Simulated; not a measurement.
**Mn, A15: geometry optimisation**

All numbers below come from an electronic-structure code, DFT, LDA (PW92), plane waves (420 eV) with PAW, scalar-relativistic. (PAW data from PBE, frozen cores regenerated.)

k-point mesh 6×6×6, Fermi-Dirac smearing 0.1 eV, no spin polarisation. Cell and atoms relax.

Starting structure:

```xyz
8
Lattice="4.5468 0.0000 0.0000 0.0000 4.5468 0.0000 0.0000 0.0000 4.5468" Properties=species:S:1:pos:R:3 pbc="T T T"
Mn    0.0000    0.0000    0.0000
Mn    2.2734    2.2734    2.2734
Mn    1.1367    0.0000    2.2734
Mn    3.4101    0.0000    2.2734
Mn    2.2734    1.1367    0.0000
Mn    2.2734    3.4101    0.0000
Mn    0.0000    2.2734    1.1367
Mn    0.0000    2.2734    3.4101
```

The pressure at the start is -35.0 GPa. By how much does the volume change?

From 11.75 to 10.13 Å³ per atom, -13.8 %. The final cell has a = 4.327 Å.

How much energy does the relaxation gain?

202.8 meV per atom.

Spin polarisation is off here; a magnetic state may lie lower.

Run time: the run behind this (8 atoms in its input) took 9.1 s on 4 threads of Intel Xeon 6975P-C (Granite Rapids), with a peak memory of 0.56 GiB. The host was shared with other jobs. The program was a development build.
